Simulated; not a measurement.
# MgZrN2: the cell at several levels of theory, part 2 of 2

The system is MgZrN2, ordered on the rocksalt lattice (I4_1/amd) with 8 atoms a cell, a generated structure that needn't be the ground state.

Plane waves.

## (3) Relaxation with r2SCAN

The cell of step 2 is the starting point.

File input.yaml:

```yaml
crystal:
  lattice:
    - [-2.2373915894, 2.2373915894, 4.6258203815]
    - [2.2373915894, -2.2373915894, 4.6258203815]
    - [2.2373915894, 2.2373915894, -4.6258203815]
  atoms:
    - { symbol: Mg, position: [0.75, 0.25, 0.5] }
    - { symbol: "N", position: [0.4899267874, -0.0100732126, 0.5] }
    - { symbol: Mg, position: [0.0, 0.0, 0.0] }
    - { symbol: "N", position: [0.7399267874, 0.7399267874, 0.0] }
    - { symbol: Zr, position: [0.25, 0.75, 0.5] }
    - { symbol: "N", position: [0.0100732126, 0.5100732126, 0.5] }
    - { symbol: Zr, position: [0.5, 0.5, 0.0] }
    - { symbol: "N", position: [0.2600732126, 0.2600732126, 0.0] }
kpoints:
  mp_grid: { grid: [8, 8, 8] }
hamiltonian:
  xc: r2scan
scf:
  occupations: { method: fermi_dirac, width: 0.02 }
relax:
  f_tol: 0.005
  cell: {}
```

Standard output:

```text
Engine: dft, x86_64-unknown-linux-gnu
Pseudopotentials: kind: paw
Pseudopotential: Mg, paw, valence charge 10, recommended cutoff 500 eV (meta_gga), Mg.paw
Pseudopotential: N, paw, valence charge 5, recommended cutoff 500 eV (meta_gga), N.paw
Pseudopotential: Zr, paw, valence charge 12, recommended cutoff 500 eV (meta_gga), Zr.paw
Functional definition: r2SCAN
  parameter k0 = 0.174
  parameter k1 = 0.065
  parameter a1 = 4.9479
  exchange = r2scan_x(k0 = k0, k1 = k1, a1 = a1)
  correlation = r2scan_c
Crystal: 8 atoms, lattice volume = 92.626 Å³
Basis set: ecut = 500 eV, 2357 PW (Γ), exchange–correlation on 180×180×180 points (64 copies of the dense FFT grid, shifted against one another)
Bands: 40, of which v1, the nominal top of the filled ones, is band 32 counted from 1 (31 counted from 0)
Symmetry: 16 space group operations
Space group: I41/amd (ITA 141), of the structure as read, at distance tolerance 4.5e-5 Å
k-points: 59 of 512
Non-local potential: Mg, projectors of the file, l = 0: 3, l = 1: 2, l = 2: 1
Non-local potential: N, projectors of the file, l = 0: 2, l = 1: 2, l = 2: 1
Non-local potential: Zr, projectors of the file, l = 0: 3, l = 1: 2, l = 2: 2, l = 3: 2
PAW form: soft (Blöchl's): semilocal exchange-correlation on the pseudo side does not see the compensation charge
PAW frozen core: Mg, regenerated for the run's functional (the file was generated under x = pbe(κ = 0.804, μ = 0.2195149727645171), c = pbe(β = 0.06672455060314922))
PAW frozen core: N, regenerated for the run's functional (the file was generated under x = pbe(κ = 0.804, μ = 0.2195149727645171), c = pbe(β = 0.06672455060314922))
PAW frozen core: Zr, regenerated for the run's functional (the file was generated under x = pbe(κ = 0.804, μ = 0.2195149727645171), c = pbe(β = 0.06672455060314922))
PAW one-centre angular grid: Mg, 302 points (default); XC on 224 Gauss nodes
PAW one-centre angular grid: N, 302 points (default); XC on 160 Gauss nodes
PAW one-centre angular grid: Zr, 590 points (default); XC on 160 Gauss nodes
Initial density: superposition of atomic densities (neutral atoms: chi_scale 0, normalization atom), corrected by the library's trained network
Initial wavefunctions: pseudopotential atomic-orbital guess
Functional: x = r2scan, c = r2scan; τ floored in thin density (d = 2e-4 eV/Å³)
SCF iter   1: F=—  HF=-13794.789329 eV  |F-HF|=—  |Δ(HF+E_count)|=         —  Δρ=1.42e-2  dr2=2.48e-1  dr2_τ=4.58e-1  ethr=1.77e-3  ⟨swp⟩=6.4  Hψ=9210  notcnv=0
preconditioner: auto → Resta (q_TF=auto, 2.565 Å⁻¹)  ε∞=5.4  [insulator: Δε(μ)=1.192 eV  Ē_g=10.398 eV  σ=0.020 eV  W_gap=1.00  n_scr=30 (ndim 8)  ℏωp=21.8 eV  f_vac=0.000  D(μ)=0.00/eV (n_scr^D=0)  ε∞_Penn≈5.4]
SCF iter   2: F=—  HF=-13794.997730 eV  |F-HF|=—  |Δ(HF+E_count)|=   2.08e-1  Δρ=6.83e-3  dr2=3.05e-2  dr2_τ=5.52e-3  ethr=3.87e-4  ⟨swp⟩=2.9  Hψ=4367  notcnv=0  defer=236
SCF iter   3: F=—  HF=-13794.996961 eV  |F-HF|=—  |Δ(HF+E_count)|=   7.70e-4  Δρ=2.47e-3  dr2=2.71e-3  dr2_τ=2.96e-4  ethr=4.76e-5  ⟨swp⟩=2.8  Hψ=3665  notcnv=0  defer=59
automatic band count: iteration 3 solves 37 bands in place of 40: the levels show a gap, and the empty bands left out lie too high to hold charge; the band table lists the bands solved (type scf.n_extra_bands for more)
SCF iter   4: F=—  HF=-13794.997448 eV  |F-HF|=—  |Δ(HF+E_count)|=   4.87e-4  Δρ=4.03e-4  dr2=1.18e-4  dr2_τ=9.58e-6  ethr=4.23e-6  ⟨swp⟩=2.6  Hψ=3028  notcnv=0  defer=59
SCF iter   5: F=—  HF=-13794.997374 eV  |F-HF|=—  |Δ(HF+E_count)|=   7.39e-5  Δρ=7.66e-5  dr2=3.32e-6  dr2_τ=3.11e-7  ethr=1.84e-7  ⟨swp⟩=2.0  Hψ=3236  notcnv=0  defer=59
SCF iter   6: F=—  HF=-13794.997494 eV  |F-HF|=—  |Δ(HF+E_count)|=   1.20e-4  Δρ=1.70e-5  dr2=3.04e-7  dr2_τ=2.17e-8  ethr=5.18e-9  ⟨swp⟩=2.0  Hψ=3834  notcnv=0  defer=59
SCF iter   7: F=-13794.997494 eV  HF=-13794.997494 eV  |F-HF|=4.34e-9  |Δ(HF+E_count)|=   9.13e-8  Δρ=4.00e-6  dr2=1.41e-8  dr2_τ=3.02e-9  ethr=1.56e-10  ⟨swp⟩=4.1  Hψ=7969  notcnv=0
SCF 1 converged in 7 iterations: F = -13794.997494 eV  dr2 = 1.41e-8
relax step   1: F+E_penalty+E_count = -13794.99749435 eV  Δ(F+E_penalty+E_count) = +0.000e0 eV  max|allowed force component| = 3.014e-2 eV/Å  Δτ_max = 0.0000 Å  P = -2.496 GPa  Ω = 92.626 Å³  (7 SCF iters, dr2 threshold 1.00e-7 eV, accepted)
Crystal: 8 atoms, lattice volume = 91.310 Å³
Basis set: ecut = 500 eV, 2341 PW (Γ), exchange–correlation on 180×180×180 points (64 copies of the dense FFT grid, shifted against one another)
Initial density: handed on by an earlier stage of this run
Initial wavefunctions: those handed on with the density
iter 1 solved again at ethr=4.78e-6 eV; its pass at ethr=3.10e-3 eV (dr2=3.06e-3 eV) is discarded
SCF iter   1: F=—  HF=-13794.997280 eV  |F-HF|=—  |Δ(HF+E_count)|=         —  Δρ=1.75e-3  dr2=3.02e-3  dr2_τ=8.02e-3  ethr=4.78e-6  ⟨swp⟩=1.9  Hψ=11615  notcnv=0
automatic band count: iteration 1 solves 37 bands in place of 40: the levels show a gap, and the empty bands left out lie too high to hold charge; the band table lists the bands solved (type scf.n_extra_bands for more)
preconditioner: auto → Resta (q_TF=auto, 2.571 Å⁻¹)  ε∞=6.5  [insulator: Δε(μ)=1.021 eV  Ē_g=9.413 eV  σ=0.020 eV  W_gap=1.00  n_scr=30 (ndim 8)  ℏωp=22.0 eV  f_vac=0.000  D(μ)=0.00/eV (n_scr^D=0)  ε∞_Penn≈6.5]
SCF iter   2: F=—  HF=-13795.006426 eV  |F-HF|=—  |Δ(HF+E_count)|=   9.15e-3  Δρ=7.52e-4  dr2=6.20e-4  dr2_τ=4.42e-5  ethr=4.71e-6  ⟨swp⟩=2.0  Hψ=4248  notcnv=0
SCF iter   3: F=—  HF=-13795.006455 eV  |F-HF|=—  |Δ(HF+E_count)|=   2.93e-5  Δρ=2.49e-4  dr2=5.02e-5  dr2_τ=3.90e-6  ethr=9.69e-7  ⟨swp⟩=2.0  Hψ=3127  notcnv=0
SCF iter   4: F=—  HF=-13795.006465 eV  |F-HF|=—  |Δ(HF+E_count)|=   1.01e-5  Δρ=1.48e-4  dr2=2.62e-5  dr2_τ=2.30e-6  ethr=7.85e-8  ⟨swp⟩=2.0  Hψ=3393  notcnv=0
SCF iter   5: F=-13795.006462 eV  HF=-13795.006461 eV  |F-HF|=1.93e-7  |Δ(HF+E_count)|=   3.82e-6  Δρ=2.36e-5  dr2=4.39e-7  dr2_τ=4.17e-8  ethr=1.25e-9  ⟨swp⟩=3.0  Hψ=9200  notcnv=0
SCF 2 converged in 5 iterations: F = -13795.006462 eV  dr2 = 4.39e-7
relax step   2: F+E_penalty+E_count = -13795.00646160 eV  Δ(F+E_penalty+E_count) = -8.967e-3 eV  max|allowed force component| = 4.317e-2 eV/Å  Δτ_max = 0.0005 Å  P = +0.508 GPa  Ω = 91.310 Å³  energy of the carried Pulay correction = +6.805e-4 eV  (5 SCF iters, dr2 threshold 8.00e-7 eV, accepted)
Crystal: 8 atoms, lattice volume = 91.500 Å³
iter 1 solved again at ethr=2.12e-7 eV; its pass at ethr=3.10e-3 eV (dr2=1.35e-4 eV) is discarded
SCF iter   1: F=—  HF=-13795.006659 eV  |F-HF|=—  |Δ(HF+E_count)|=         —  Δρ=3.31e-4  dr2=1.31e-4  dr2_τ=4.58e-4  ethr=2.12e-7  ⟨swp⟩=2.0  Hψ=10445  notcnv=0
automatic band count: iteration 1 solves 37 bands in place of 40: the levels show a gap, and the empty bands left out lie too high to hold charge; the band table lists the bands solved (type scf.n_extra_bands for more)
preconditioner: auto → Resta (q_TF=auto, 2.570 Å⁻¹)  ε∞=6.5  [insulator: Δε(μ)=1.010 eV  Ē_g=9.387 eV  σ=0.020 eV  W_gap=1.00  n_scr=30 (ndim 8)  ℏωp=22.0 eV  f_vac=0.000  D(μ)=0.00/eV (n_scr^D=0)  ε∞_Penn≈6.5]
SCF iter   2: F=—  HF=-13795.006841 eV  |F-HF|=—  |Δ(HF+E_count)|=   1.83e-4  Δρ=1.68e-4  dr2=3.95e-5  dr2_τ=1.02e-6  ethr=2.05e-7  ⟨swp⟩=2.0  Hψ=3463  notcnv=0
SCF iter   3: F=—  HF=-13795.006831 eV  |F-HF|=—  |Δ(HF+E_count)|=   1.00e-5  Δρ=4.13e-5  dr2=1.73e-6  dr2_τ=1.09e-7  ethr=6.17e-8  ⟨swp⟩=2.0  Hψ=3124  notcnv=0
SCF iter   4: F=—  HF=-13795.006832 eV  |F-HF|=—  |Δ(HF+E_count)|=   4.16e-7  Δρ=2.85e-5  dr2=8.71e-7  dr2_τ=1.21e-7  ethr=1.25e-9  ⟨swp⟩=4.2  Hψ=7654  notcnv=0
SCF iter   5: F=-13795.006832 eV  HF=-13795.006832 eV  |F-HF|=4.22e-9  |Δ(HF+E_count)|=   1.89e-7  Δρ=6.34e-6  dr2=3.82e-8  dr2_τ=8.11e-9  ethr=1.25e-9  ⟨swp⟩=4.0  Hψ=7009  notcnv=0
SCF 3 converged in 5 iterations: F = -13795.006832 eV  dr2 = 3.82e-8
relax step   3: F+E_penalty+E_count = -13795.00683171 eV  Δ(F+E_penalty+E_count) = -3.701e-4 eV  max|allowed force component| = 6.613e-3 eV/Å  Δτ_max = 0.0017 Å  P = -0.008 GPa  Ω = 91.500 Å³  energy of the carried Pulay correction = +5.813e-4 eV  (5 SCF iters, dr2 threshold 8.00e-7 eV, accepted)
Crystal: 8 atoms, lattice volume = 91.491 Å³
iter 1 solved again at ethr=4.44e-9 eV; its pass at ethr=3.10e-3 eV (dr2=2.84e-6 eV) is discarded
SCF iter   1: F=—  HF=-13795.006847 eV  |F-HF|=—  |Δ(HF+E_count)|=         —  Δρ=4.38e-5  dr2=2.86e-6  dr2_τ=2.14e-5  ethr=4.44e-9  ⟨swp⟩=2.0  Hψ=9970  notcnv=0
automatic band count: iteration 1 solves 37 bands in place of 40: the levels show a gap, and the empty bands left out lie too high to hold charge; the band table lists the bands solved (type scf.n_extra_bands for more)
preconditioner: auto → Resta (q_TF=auto, 2.571 Å⁻¹)  ε∞=6.5  [insulator: Δε(μ)=1.011 eV  Ē_g=9.387 eV  σ=0.020 eV  W_gap=1.00  n_scr=30 (ndim 8)  ℏωp=22.0 eV  f_vac=0.000  D(μ)=0.00/eV (n_scr^D=0)  ε∞_Penn≈6.5]
SCF iter   2: F=—  HF=-13795.006845 eV  |F-HF|=—  |Δ(HF+E_count)|=   1.47e-6  Δρ=2.74e-5  dr2=1.09e-6  dr2_τ=3.33e-8  ethr=4.44e-9  ⟨swp⟩=2.0  Hψ=3074  notcnv=0
SCF iter   3: F=—  HF=-13795.006845 eV  |F-HF|=—  |Δ(HF+E_count)|=   2.05e-7  Δρ=9.21e-6  dr2=7.11e-8  dr2_τ=2.43e-8  ethr=1.71e-9  ⟨swp⟩=2.0  Hψ=3110  notcnv=0
SCF iter   4: F=—  HF=-13795.006845 eV  |F-HF|=—  |Δ(HF+E_count)|=   1.53e-8  Δρ=3.35e-6  dr2=6.87e-9  dr2_τ=4.06e-10  ethr=1.11e-10  ⟨swp⟩=2.0  Hψ=3262  notcnv=0
SCF iter   5: F=-13795.006845 eV  HF=-13795.006845 eV  |F-HF|=1.42e-10  |Δ(HF+E_count)|=   4.79e-9  Δρ=1.26e-6  dr2=1.34e-9  dr2_τ=1.18e-10  ethr=4.27e-12  ⟨swp⟩=4.1  Hψ=7511  notcnv=0
SCF 4 converged in 5 iterations: F = -13795.006845 eV  dr2 = 1.34e-9
relax step   4: F+E_penalty+E_count = -13795.00684499 eV  Δ(F+E_penalty+E_count) = -1.328e-5 eV  max|allowed force component| = 8.252e-4 eV/Å  Δτ_max = 0.0005 Å  P = -0.005 GPa  Ω = 91.491 Å³  energy of the carried Pulay correction = +5.862e-4 eV  (5 SCF iters, dr2 threshold 2.73e-9 eV, accepted)
Initial wavefunctions: pseudopotential atomic-orbital guess (no wavefunctions were taken with the density)
iter 1 solved again at ethr=4.19e-8 eV; its pass at ethr=3.10e-3 eV (dr2=2.68e-5 eV) is discarded
SCF iter   1: F=—  HF=-13795.006143 eV  |F-HF|=—  |Δ(HF+E_count)|=         —  Δρ=3.28e-5  dr2=9.94e-8  dr2_τ=8.48e-7  ethr=4.19e-8  ⟨swp⟩=4.0  Hψ=16073  notcnv=0
preconditioner: auto → Resta (q_TF=auto, 2.571 Å⁻¹)  ε∞=5.6  [insulator: Δε(μ)=1.010 eV  Ē_g=10.275 eV  σ=0.020 eV  W_gap=1.00  n_scr=30 (ndim 8)  ℏωp=22.0 eV  f_vac=0.000  D(μ)=0.00/eV (n_scr^D=0)  ε∞_Penn≈5.6]
SCF iter   2: F=—  HF=-13795.006247 eV  |F-HF|=—  |Δ(HF+E_count)|=   1.04e-4  Δρ=1.72e-5  dr2=2.89e-8  dr2_τ=4.06e-8  ethr=1.55e-10  ⟨swp⟩=2.6  Hψ=4189  notcnv=0
SCF iter   3: F=—  HF=-13795.006247 eV  |F-HF|=—  |Δ(HF+E_count)|=   5.57e-8  Δρ=2.77e-6  dr2=5.92e-9  dr2_τ=1.74e-9  ethr=4.51e-11  ⟨swp⟩=2.0  Hψ=4118  notcnv=0
SCF iter   4: F=—  HF=-13795.006247 eV  |F-HF|=—  |Δ(HF+E_count)|=  5.62e-10  Δρ=5.07e-7  dr2=1.74e-10  dr2_τ=3.04e-11  ethr=9.26e-12  ⟨swp⟩=2.0  Hψ=3265  notcnv=0
SCF iter   5: F=-13795.006247 eV  HF=-13795.006247 eV  |F-HF|=0.00e0  |Δ(HF+E_count)|=  8.91e-11  Δρ=1.07e-7  dr2=9.17e-12  dr2_τ=2.03e-12  ethr=1.00e-12  ⟨swp⟩=4.6  Hψ=8544  notcnv=0
SCF 5 converged in 5 iterations: F = -13795.006247 eV  dr2 = 9.17e-12
relax step   5: F+E_penalty+E_count = -13795.00624717 eV  Δ(F+E_penalty+E_count) = +5.978e-4 eV  max|allowed force component| = 8.181e-4 eV/Å  Δτ_max = 0.0000 Å  P = -0.005 GPa  Ω = 91.491 Å³  stress off target by 2.37e-2 GPa  SCF on the basis re-selected at this cell (its energy is not comparable with the rows above)  (5 SCF iters)
basis re-selected at this cell: Δ(F+E_penalty+E_count) = +5.978e-4 eV, ΔP = +0.000 GPa vs the last step (what re-selecting the basis moved, of the pressure what is left beyond the Pulay correction that the steps carried, after the strain that the cell walked since its last selection, with what the two solves' SCF thresholds leave and, on support functions, any second-order correction that the steps lacked; it is no measure of the basis error at this ecutwfc). This SCF's stress stands 2.37e-2 GPa from its target on what of the cell is left free (relax.cell.stress_tol is 5.00e-2 GPa) and its largest allowed force component is 8.18e-4 eV/Å (relax.f_tol is 5.00e-3 eV/Å): within both
SCF converged after 5 iterations
Free energy (F): -13795.006247 eV
Harris-Foulkes:  -13795.006247 eV  (|F-HF|=0.00e0)
Internal energy: -13795.006247 eV  (E = F + TS)
E sigma→0 (E₀):  -13795.006247 eV
Fermi energy:    12.545757 eV
--- Per-component energies (eV) ---
  E_band       = -737.386060
  E_kinetic    = 1351.968076
  E_local      = -4428.855679  (includes V_loc(G=0)·N_el)
  E_nonlocal   = 521.162587
  E_hartree    = 1470.658991
  E_xc         = -613.516292
  E_vxc        = -851.555351  (∫ρ·V_xc dr)
  E_paw        = -7045.933193  (= ΣΔE_a)
  E_vpaw       = -321.154141  (= ΣTr[D̂ρ^β])
  E_aug_tail   = 0.000076  (compensation charges beyond the density's cutoff)
  E_vtau       = 49.730416  (kinetic-family band-sum trace: ∫τ·v_τ [+ j·A + Jᵃ·Aᵃ] dr)
  E_ewald      = -5049.990656
  E_core_change = -0.500158  (= ΣΔE_core)
  E_smearing   = -0.000000  (= −TS)
  E_closure    = -0.000000  (closes the sum)
  Σ components = -13795.006247   (vs F -13795.006247, Δ=0.00e0)
--- Forces (eV/Å), atoms counted from 1 ---
  atom   1  Mg    -0.00000000     0.00000000     0.00000000
  atom   2  N     -0.00000000     0.00000000     0.00081806
  atom   3  Mg     0.00000000     0.00000000     0.00000000
  atom   4  N     -0.00000000     0.00000000     0.00081806
  atom   5  Zr     0.00000000    -0.00000000     0.00000000
  atom   6  N      0.00000000     0.00000000    -0.00081806
  atom   7  Zr     0.00000000    -0.00000000     0.00000000
  atom   8  N      0.00000000     0.00000000    -0.00081806
  max |Σ_I F_I| component: 2.86e-17 eV/Å
--- Stress (GPa, compression-positive) ---
        0.004630       0.000000       0.000000
        0.000000       0.004630       0.000000
       -0.000000      -0.000000      -0.023720
  P = ⅓ Tr σ = -0.0048 GPa (-0.048 kbar)
--- Band table (eV; the first three rows and the last of 59) ---
  k-point 0: bands = ["-64.9201", "-64.9183", "-37.6120", "-37.4998", "-30.0592", "-30.0435", "-30.0226", "-30.0226", "-30.0169", "-30.0169", "-15.3183", "-15.0886", "-15.0886", "-14.9015", "-14.9015", "-14.7624", "-2.9985", "-1.9501", "-1.4032", "-1.3538", "8.6122", "8.8215", "8.8215", "8.9857", "9.0681", "9.0681", "9.6544", "11.0316", "11.0316", "12.0073", "12.0323", "12.0323", "13.0427", "15.2063", "15.2063", "15.6202", "16.6199", "16.6199", "16.7246", "17.5815"]
  k-point 1: bands = ["-64.9200", "-64.9184", "-37.6075", "-37.5038", "-30.0587", "-30.0445", "-30.0225", "-30.0222", "-30.0171", "-30.0171", "-15.3291", "-15.1312", "-15.0923", "-14.9227", "-14.8860", "-14.7425", "-2.8140", "-1.8323", "-1.3310", "-1.2783", "8.1537", "8.2082", "8.5551", "8.9328", "9.2746", "9.4166", "9.8730", "10.3231", "10.7385", "11.3287", "11.4951", "11.8235", "13.9039", "15.2418", "15.3103", "16.0079", "16.6746", "16.7730", "17.2555", "18.4639"]
  k-point 2: bands = ["-64.9198", "-64.9186", "-37.5948", "-37.5153", "-30.0575", "-30.0469", "-30.0221", "-30.0211", "-30.0178", "-30.0175", "-15.3522", "-15.2193", "-15.0982", "-14.9742", "-14.8450", "-14.7156", "-2.3265", "-1.5448", "-1.1457", "-1.0914", "7.1950", "7.2854", "8.5651", "8.9335", "9.1047", "9.2703", "9.3647", "9.9358", "10.1195", "10.4735", "10.9381", "11.2619", "15.3705", "15.6365", "15.7571", "16.7414", "17.0917", "17.1255", "18.2752", "19.9169"]
  k-point 58: bands = ["-64.9192", "-64.9192", "-37.5563", "-37.5563", "-30.0512", "-30.0512", "-30.0243", "-30.0243", "-30.0153", "-30.0153", "-15.1497", "-15.1497", "-15.0497", "-15.0497", "-14.8379", "-14.8379", "-2.0991", "-2.0991", "-1.7819", "-1.7819", "8.5295", "8.5295", "8.5575", "8.5575", "10.3885", "10.3885", "10.4014", "10.4014", "11.0051", "11.0051", "11.5994", "11.5994", "13.8744", "13.8744", "14.1352", "14.1352", "17.6403", "17.6403", "17.7976", "17.7976"]
--- Relaxed structure (4 steps of the walk, 4 accepted, 1 SCFs on fresh bases) ---
  F+E_penalty+E_count = -13795.00624717 eV   max|allowed force component| = 8.181e-4 eV/Å   (the final SCF, on the basis selected at the relaxed cell)
  cell:  # Å, volume = 91.4910 Å³
    - [-2.2286731073621415, 2.2286731073621415, 4.604956854067323]
    - [2.2286731073621415, -2.2286731073621415, 4.604956854067323]
    - [2.2286731073621415, 2.2286731073621415, -4.604956854067323]
  atoms:
    - { symbol: Mg, position: [0.7500000000000001, 0.24999999999999994, 0.5000000000000001] }
    - { symbol: N, position: [0.49022131583516093, -0.009778684164839064, 0.5] }
    - { symbol: Mg, position: [-5.127073808998559e-21, -5.127073808998779e-21, -2.415514947381141e-34] }
    - { symbol: N, position: [0.7402213158351609, 0.7402213158351609, 3.106950064857662e-34] }
    - { symbol: Zr, position: [0.24999999999999994, 0.7500000000000001, 0.5000000000000001] }
    - { symbol: N, position: [0.009778684164839112, 0.5097786841648391, 0.5] }
    - { symbol: Zr, position: [0.5, 0.5, 3.260478282169955e-35] }
    - { symbol: N, position: [0.25977868416483907, 0.25977868416483907, -3.970222903832906e-35] }
```

Wall time 16 s (1 × GPU with 2 threads of an x86-64 CPU, shared host); peak host memory 1.2 GiB.

Step by step:

```csv
step,energy change (meV/atom),largest force (eV/Å),pressure (GPa),volume (Å³/atom)
1,0.0,0.0301,-2.50,11.578
2,-1.1,0.0432,0.51,11.414
3,-1.2,0.0066,-0.01,11.438
4,-1.2,0.0008,-0.01,11.436
5,-1.1,0.0008,0.00,11.436
```

Step 5 solves the same cell on a plane-wave basis chosen anew, so the energy can jump there without a move.

The table lists every geometry solved, with passes on a fresh basis, whose energies don't compare exactly with the rows above.

|  | before | after | change |
| --- | --- | --- | --- |
| a (Å) | 4.475 | 4.457 | -0.39 % |
| c (Å) | 9.252 | 9.210 | -0.45 % |
| volume (Å³/atom) | 11.578 | 11.436 | -1.23 % |
| shortest distance (Å) | 2.220 | 2.212 | -0.33 % |
| space group | I4_1/amd | I4_1/amd | same |

## (4) The cells side by side

The summary covers parts 1 to 2.

| level | a (Å) | c (Å) | volume (Å³/atom) | space group | SCF geometries |
| --- | --- | --- | --- | --- | --- |
| PBE | 4.475 | 9.252 | 11.578 | I4_1/amd | 8 |
| r2SCAN | 4.457 | 9.210 | 11.436 | I4_1/amd | 5 |

From the start to the first minimum the volume moved by -2.9 %. r2SCAN gives the smallest cell and PBE the largest; they differ by 1.2 % in volume, a mean of 0.4 % in length.
